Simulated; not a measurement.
Crystal: SnS.

```
Sn S
1.0
     2.28523   -2.75952    0.00000
     2.28523    2.75952    0.00000
     0.00000    0.00000    3.61376
Sn S
1 1
Direct
  0.00000 0.00000 0.00000
  0.50000 0.50000 0.50000
```

The cell was built by a generator and needn't be a form met in nature.

| Quantity | Value |
| --- | --- |
| Program | unnamed code |
| Task | relaxation of cell and atoms |
| Functional | revPBE |
| Potentials or basis | built-in PAW |
| Cutoff | 420 eV (not typed: the program's choice for these potentials) |
| k mesh | 8 × 8 × 7 |
| Occupations | fermi-dirac, width 0.05 eV |
| Spin | no spin polarisation |

At the start: volume 22.79 Å³/atom.

Q: Where does the relaxation end?

A: It ends after 8 steps and the volume is 24.43 Å³/atom (+7.2 %); space group Cmmm (No. 65, to 0.05 Å).

Step by step:
```
step  energy change (eV)  largest force (eV/Å)  volume (Å³)
   1              0.0000                0.0000        45.58
   2             -0.0062                0.0000        47.38
   3             -0.0069                0.0000        47.03
   4             -0.0070                0.0000        47.07
   5             -0.0113                0.0000        48.00
   6             -0.0118                0.0000        49.13
   7             -0.0123                0.0000        48.86
   8             -0.0131                0.0000        48.86
```

Final structure:
```cif
data_structure
_symmetry_space_group_name_H-M 'P 1'
_symmetry_Int_Tables_number 1
_cell_length_a 3.6992
_cell_length_b 3.6992
_cell_length_c 3.7586
_cell_angle_alpha 90.000
_cell_angle_beta 90.000
_cell_angle_gamma 108.198
_cell_volume 48.86
loop_
_atom_site_label
_atom_site_type_symbol
_atom_site_fract_x
_atom_site_fract_y
_atom_site_fract_z
_atom_site_occupancy
Sn1 Sn 0.00000 0.00000 0.00000 1
S1 S 0.50000 0.50000 0.50000 1
```

Caveat: the plane-wave basis is chosen anew once the cell has moved, so the energies of steps on either side of that aren't comparable; the PAW data sets come from PBE, with cores solved anew for the run's functional, which leaves a small shift of forces and pressure.

The revPBE cell relaxation behind this (2 atoms in its input) needed 13 s of wall time on 2 threads of Arm Neoverse V2, with a peak memory of 0.36 GiB. Launch command: `dft run input.yaml --threads 2 --pin off --max-ram 5632MiB --backend cpu --events-out ev --progress --plain --runs-dir out`. The host was shared, so the time is rough. The program was a development build.
